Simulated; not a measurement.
## CuO under changes of volume

One of the cells (12.605 Å³/atom); the others are scaled copies at fixed shape and fractional positions:

```
Cu O
1.0
     3.28802    0.00000    0.00000
    -1.64401    2.84751    0.00000
     0.00000    0.00000    5.38502
Cu O
2 2
Direct
  0.66667 0.33333 0.00000
  0.33333 0.66667 0.50000
  0.66667 0.33333 0.62520
  0.33333 0.66667 0.12520
```

Measurements of this composition are mostly on another form, of space group No. 15.

| Quantity | Value |
| --- | --- |
| Program | unnamed code |
| Functional | PBE |
| Potentials or basis | PseudoDojo standard (PBE files) |
| Cutoff | 1252 eV |
| Density cutoff | 5007 eV |
| k mesh | 9 × 9 × 5 |
| Occupations | fermi-dirac, width 0.05 eV |
| Spin | no spin polarisation |

```tsv
volume (Å³/atom)	energy over the lowest point (meV/atom)	pressure (GPa)	largest force (eV/Å)
11.848	0.00	-2.7	0.105
12.100	?	?	?
12.352	16.41	-7.4	0.085
12.605	29.72	-9.3	0.077
12.857	45.90	-11.0	0.069
13.109	64.61	-12.5	0.061
13.361	85.55	-13.9	0.055
```

What does the run at 12.100 Å³/atom give?

Energy over the lowest point 6.36 meV/atom; pressure -5.2 GPa; largest force 0.095 eV/Å.

Worked out: A Birch-Murnaghan fit of order 3 (a polynomial in V^(-2/3)) to the other rows has its minimum at 11.60 Å³/atom, just outside them, with B0 = V·E''(V) = 136 GPa and B' = 4.6 at fixed shape and positions, which overstates the stiffness. It gives 6.37 meV/atom at 12.100 Å³/atom, against the run's 6.36, and -dE/dV = -5.3 GPa, against -5.2.

Energies are extrapolated to zero smearing.

Caveats: the run has no spin polarisation.

Timing: 7 timed runs behind this (PBE single point; inputs of 4 atoms) took 8.2 to 12 s of wall time each (median 8.6 s), on 2 threads of Arm Neoverse V1. Launch command: `dft run input.yaml --threads 2 --pin off --max-ram 5632MiB --backend cpu --events-out ev --progress --plain --runs-dir out`. The hosts were shared with other jobs. The program was a development build.
